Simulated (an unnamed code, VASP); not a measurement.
## One calculation of Cr, two programs

```
Cr
1.0
     3.93530    0.00000    0.00000
    -1.96765    3.40807    0.00000
     0.00000    0.00000    2.49185
Cr
3
Cartesian
  1.3118 0.0000 0.8306
  -0.6559 1.1360 1.6612
  1.3118 2.2720 0.0000
```

Alike in both runs: functional PBEsol; k mesh 6 × 6 × 4; occupations gaussian, width 0.1 eV; no spin polarisation.

The unnamed code relaxed the structure, and its values are those at the end. VASP's run is a single point on that final structure, the one shown.

|  | VASP | unnamed code |
| --- | --- | --- |
| version | VASP 6.6.1 | unnamed code |
| potentials or method | VASP PAW PBE potentials, release 64 (Cr_pv) | scalar-relativistic, plane waves, PAW |
| plane-wave cutoff (eV) | 520 | 420 |
| valence electrons in the cell | 36 | 42 |

The unnamed code gave:

```
gap on the k mesh at the Fermi level (eV) : none
pressure (GPa)                            : 0.0
```

Problem. Which values does VASP return?

Solution. gap on the k mesh at the Fermi level (eV): none; pressure (GPa): -0.6.

A gap of «none» marks a metal or a gap that the smearing closes. The two sets of potentials don't hold the same shells in valence.

Caveats: the k mesh is coarse (spacing up to 0.63 Å⁻¹), so the values aren't converged; the PAW data sets were made with another functional, which shifts forces and pressure a little (VASP); the run has no spin polarisation. Spin polarisation is off, so any magnetic state and its effect on volume and gap are missing.
